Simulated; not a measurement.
Mg, omega (AlB2-type): geometry optimisation

Level of theory: DFT, PBE, plane waves (420 eV) with PAW, scalar-relativistic.

k-point mesh 7×7×10, Fermi-Dirac smearing 0.1 eV, no spin polarisation. Cell and atoms relax.

Starting structure:

```yaml
crystal:
  lattice:
    - [5.0827995274, 0.0, 0.0]
    - [-2.5413997637, 4.401833513, 0.0]
    - [0.0, 0.0, 3.1157561103]
  atoms:
    - { symbol: Mg, position: [0.0, 0.0, 0.0] }
    - { symbol: Mg, position: [0.3333333333, 0.6666666667, 0.5] }
    - { symbol: Mg, position: [0.6666666667, 0.3333333333, 0.5] }
hamiltonian:
  xc: pbe
  pseudopotentials:
    kind: paw
    paw:
      Mg: "pseudopotentials/Mg.paw"
basis:
  ecutwfc: 420
  fft_grid_basis: typed
kpoints:
  mp_grid: { grid: [7, 7, 10], shift: [0, 0, 0] }
magnetization:
  spin_polarized: false
scf:
  occupations: { method: fermi_dirac, width: 0.1 }
relax:
  max_steps: 60
  f_tol: 0.01
  cell: {}
```

Task: What cell does the relaxation end in?

Result: P6/mmm with a = 5.106 Å, c = 3.096 Å (c/a = 0.606); 23.30 Å³ per atom against 23.24 at the start (0.3 %).

Task: How much energy does the relaxation gain?

Result: 0.4 meV per atom.

Path of the relaxation (the plane waves are chosen anew near the end, which can shift the energy a little):

```
step  E − E(final) (meV/atom)  V (Å³/atom)  P (GPa)  max force (eV/Å)
   0                     0.43       23.237     0.11             0.000
   1                     0.02       23.284     0.03             0.000
   2                     0.00       23.298     0.00             0.000
   3                     0.00       23.298     0.00             0.000
```

Timing: the PBE relaxation behind this (3 atoms in its input) took 11 s of wall time on one thread (processor not recorded). The program was a development build.
